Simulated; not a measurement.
Computed with DFT PBE, scalar-relativistic, plane waves, PAW. All cells share a 420 eV cutoff and Γ-centred k meshes spaced about 0.3 Å⁻¹ or finer (0.25 for metals, 2π included). No spin polarisation.

Relaxed structures of BeCd₄Te, with energies over the first row. Coordination counts Be or Cd atoms around Te (for each partner element, those within 1.25 times its shortest distance or 1.15 times the sum of covalent radii, where it is the nearest in units of that sum or under 1.3; a plus sign parts groups by distance over the sum of covalent radii).

| # | form | sites | V (Å³/atom) | coordination | ΔE (meV/atom) |
| --- | --- | --- | --- | --- | --- |
| 1 | P4/nmm | Be 2a; Cd 2c, 2c, 2c, 2c; Te 2c | 26.5 | Te 4 | 0 |
| 2 | Cmmm | Be 2c; Cd 4h, 4i; Te 2a | 28.1 | Te 6 | 170 |

A further structure, relaxed alike:

Space group P3m1 (No. 156). a = 3.808 Å, b = 3.808 Å, c = 11.634 Å, α = 90.00°, β = 90.00°, γ = 120.00°
```json
{"atom": "Be", "site": "1b", "symmetry": "3m.", "x": "0.3333", "y": "0.6667", "z": "0.0848"}
{"atom": "Cd", "site": "1c", "symmetry": "3m.", "x": "0.6667", "y": "0.3333", "z": "0.2415"}
{"atom": "Cd", "site": "1a", "symmetry": "3m.", "x": "0.0000", "y": "0.0000", "z": "0.4228"}
{"atom": "Cd", "site": "1b", "symmetry": "3m.", "x": "0.3333", "y": "0.6667", "z": "0.6009"}
{"atom": "Cd", "site": "1c", "symmetry": "3m.", "x": "0.6667", "y": "0.3333", "z": "0.7781"}
{"atom": "Te", "site": "1a", "symmetry": "3m.", "x": "0.0000", "y": "0.0000", "z": "0.9989"}
```

**Question.** Where does it fall in the ranking, and at what energy?

**Answer.** It falls between rows 1 and 2, 71 meV/atom above row 1, with space group P3m1 (No. 156) and 24.4 Å³/atom. Counting Be or Cd atoms around Te, this cell has Te 3+6 and row 1 has Te 4. Be has 3 Te at 2.41 Å and 3 Cd at 2.86 Å; around Cd on its first site lie 3 Be at 2.86 Å and 3 Cd at 3.05 Å; Cd on its second site is surrounded by 6 Cd at 3.02–3.05 Å; Te is surrounded by 3 Be at 2.41 Å and 6 Cd at 3.38–3.58 Å; 2 more sites not described.

Spin–orbit coupling, which can matter for Te, is left out. Cells relaxed within their symmetry can be saddle points.

Wall time of the runs, where recorded: PBE cell relaxation (3 runs, 6 to 12 atoms), 84 s to 5.1 min each on one thread; PBE phonon run, 11 min on 3 threads. They ran on Intel Xeon 6975P-C (Granite Rapids). Launch command of the longest: `dft run input.yaml --threads 3 --pin off --max-ram 7680MiB --backend cpu --events-out ev --progress --plain --runs-dir out`. This isn't a like-for-like benchmark. The hosts were shared, so the times are rough. The program was a development build.
